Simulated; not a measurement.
Crystal: C.

```
C
1.0
     4.25517    0.00000    0.00000
     0.00000    4.25517    0.00000
     0.00000    0.00000    1.28229
C
1
Direct
  0.50000 0.50000 0.50000
```

The cell was built by a generator and needn't be a form met in nature.

```yaml
Program: an electronic-structure code
Task: relaxation of cell and atoms
Functional: PBE
Potentials_or_basis: built-in PAW
Cutoff: "420 eV (not typed: the program's choice for these potentials)"
k_mesh: 6 × 6 × 20
Occupations: fermi-dirac, width 0.05 eV
Spin: no spin polarisation
```

At the start: volume 23.22 Å³/atom.

Question: How do energy, volume and symmetry change on relaxing?

Answer: It ends after 14 steps and the volume is 15.75 Å³/atom (-32.2 %); space group P4/mmm (No. 123, to 0.05 Å).

The path:
```
step  energy change (eV)  largest force (eV/Å)  volume (Å³)
   1              0.0000                0.0000        23.22
   2             -0.0015                0.0000        22.91
   3             -0.0088                0.0000        20.94
   4             -0.0167                0.0000        18.87
   5             -0.0240                0.0000        16.85
   6             -0.0251                0.0000        16.37
   7             -0.0250                0.0000        16.44
   8             -0.0247                0.0000        16.56
   9             -0.0217                0.0000        16.56
  10             -0.0238                0.0000        15.98
  11             -0.0227                0.0000        15.98
  12             -0.0231                0.0000        15.82
  13             -0.0233                0.0000        15.75
  14             -0.0228                0.0000        15.75
```

Final structure:
```
C
1.0
     3.50199    0.00000    0.00000
     0.00000    3.50199    0.00000
     0.00000    0.00000    1.28390
C
1
Direct
  0.50000 0.50000 0.50000
```

Caveat: the volume moved by over 15 %; the plane-wave basis is chosen anew once the cell has moved, so the energies of steps on either side of that aren't comparable; the pressure holds a Pulay correction of +0.4 GPa for the finite cutoff.

Timing: the PBE cell relaxation behind this took 11 s of wall time on 2 threads of Arm Neoverse V1, with a peak memory of 0.28 GiB. Command: `dft run input.yaml --threads 2 --pin off --max-ram 5632MiB --backend cpu --events-out ev --progress --plain --runs-dir out`. The host was shared, and the program was a development build.
